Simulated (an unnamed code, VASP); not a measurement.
## AlN in VASP and in the unnamed code

```xyz
16
Lattice="6.2134 0.0000 0.0000 -3.1067 5.3810 0.0000 0.0000 0.0000 4.9784" Properties=species:S:1:pos:R:3 pbc="T T T"
Al    0.0000    1.7937    0.0009
Al   -1.5534    4.4842    0.0009
Al    3.1067    1.7937    0.0009
Al    1.5534    4.4842    0.0009
Al    1.5534    0.8968    2.4901
Al    0.0000    3.5873    2.4901
Al    4.6601    0.8968    2.4901
Al    3.1067    3.5873    2.4901
N     0.0000    1.7937    1.9008
N    -1.5534    4.4842    1.9008
N     3.1067    1.7937    1.9008
N     1.5534    4.4842    1.9008
N     1.5534    0.8968    4.3900
N     0.0000    3.5873    4.3900
N     4.6601    0.8968    4.3900
N     3.1067    3.5873    4.3900
```

Alike in both runs: functional r2SCAN; k mesh 4 × 4 × 5; occupations gaussian, width 0.02 eV; no spin polarisation.

The unnamed code relaxed the structure, and its values are those at the end. VASP's run is a single point on that final structure, the one shown.

|  | VASP | unnamed code |
| --- | --- | --- |
| version | VASP 6.6.1 | unnamed code |
| potentials or method | VASP PAW PBE potentials, release 64 (Al, N) | scalar-relativistic, plane waves, PAW |
| plane-wave cutoff (eV) | 520 | 500 |
| valence electrons in the cell | 64 | 64 |

VASP gave:

- pressure (GPa): -0.4

**Question.** Estimate the unnamed code's values.

**Answer.** Pressure (GPa): 0.0.

The functional is the same, so the differences come from potentials, cutoffs and numerics.

Caveats: the PAW data sets were made with another functional, which shifts forces and pressure a little (VASP). r2SCAN opens gaps a little over a GGA but as a rule still falls short of measured ones.

Time and hardware:

|  | VASP | unnamed code |
| --- | --- | --- |
| wall time | not given | 12 s |
| run on | 1 core | 8 threads |
| processor | Intel Xeon 6975P-C (Granite Rapids) | Arm Neoverse N1 |
| launch command | `mpirun -np 1 vasp_std > vasp.out` | `dft run input.yaml --threads 8 --pin off --max-ram 12288MiB --backend cpu --events-out ev --progress --plain --runs-dir out` |

Each run was timed once on a shared host, so it is rough. The unnamed code's time covers its whole relaxation, of 4 steps. The unnamed code was a development build.
